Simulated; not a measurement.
Mg₃CdF₈ (fluorite sites, Cmmm): zone-centre phonons and dielectric response

Perturbation theory with PBEsol on the PBEsol cell, ground state and force constants on a 4×4×6 mesh. Spin-unpolarised throughout. Whether this structure exists isn't addressed.

It is orthorhombic, Cmmm (No. 65); a = 7.140 Å, b = 10.176 Å, c = 3.574 Å in the conventional setting, 10.82 Å³ an atom. Around Mg lie 8 F at 2.11–2.22 Å; around F lie 3 Mg at 2.15–2.17 Å and 1 Cd at 2.29 Å; around Mg lie 8 F at 2.15–2.17 Å; around F lie 2 Mg at 2.11 Å and 2 Cd at 2.28 Å; around F lie 4 Mg at 2.17–2.22 Å; around Cd lie 8 F at 2.28–2.29 Å.

```
CELL_PARAMETERS angstrom
3.56983 -5.08786 0.00000
3.56983 5.08786 0.00000
0.00000 0.00000 3.57385
ATOMIC_POSITIONS crystal
Mg 0.00000 0.50000 0.00000
F 0.39114 0.13278 0.50000
F 0.13278 0.39114 0.50000
Mg 0.50000 0.50000 0.50000
F 0.86079 0.13921 0.00000
F 0.62082 0.37918 0.00000
Cd 0.00000 0.00000 0.50000
F 0.37918 0.62082 0.00000
F 0.13921 0.86079 0.00000
Mg 0.50000 0.00000 0.00000
F 0.86722 0.60886 0.50000
F 0.60886 0.86722 0.50000
```

Optical modes without the longitudinal term (negative means imaginary):
```tsv
ω (cm⁻¹)	degeneracy	IR intensity, summed over the level ((D/Å)²/amu)
-118	1	0.05
49	1	0.00
78	1	0.00
118	1	0.62
121	1	0.02
142	1	0.29
167	1	0.00
184	1	0.10
192	1	11.71
209	1	1.37
209	1	20.12
212	1	24.12
258	1	2.38
269	1	0.00
277	1	0.00
278	1	2.24
280	1	0.00
294	1	8.05
296	1	0.00
307	1	0.00
319	1	1.34
340	1	0.94
357	1	0.00
357	1	2.79
364	1	0.00
366	1	0.00
366	1	0.00
371	1	0.00
378	1	2.30
401	1	0.32
410	1	0.00
428	1	0.36
449	1	0.00
```

One optical level at Γ is imaginary (118i cm⁻¹, printed negative): the cell isn't a minimum and would distort. Of the real levels 17 are infrared active, the strongest at 212 cm⁻¹.

ε∞: 2.37, 2.38 and 2.36 along x, y and z. Born charges, averaged over directions: Mg +2.13 to +2.18, F -1.12 to -1.09, Cd +2.34 e. The program notes that the ground state's band table doesn't vouch for all the bands that the response reads.

For comparison, on the r2SCAN cell the mean ε∞ is 2.22 with r2SCAN (ground state on 4×4×6; least gap 5.60 eV in its run on 4×4×8 and the special points).

Spin-orbit coupling is left out.

Time and hardware: 7 timed runs behind this needed 4.2 to 35 s of wall time each (median 8 s), on one NVIDIA H100 GPU, with 2 threads of AMD EPYC 7R13 (Zen 3). For example: r2SCAN single point (12 atoms), 4.2 s; PBE band structure (12 atoms), 4.6 s; r2SCAN relaxation (12 atoms), 5.7 s; PBEsol relaxation (12 atoms), 8 s; PBE relaxation (12 atoms), 10 s; PBEsol phonon run, 32 s. The times give a sense of scale, and aren't a controlled comparison. The hosts were shared, so the times are rough. The program was a development build.
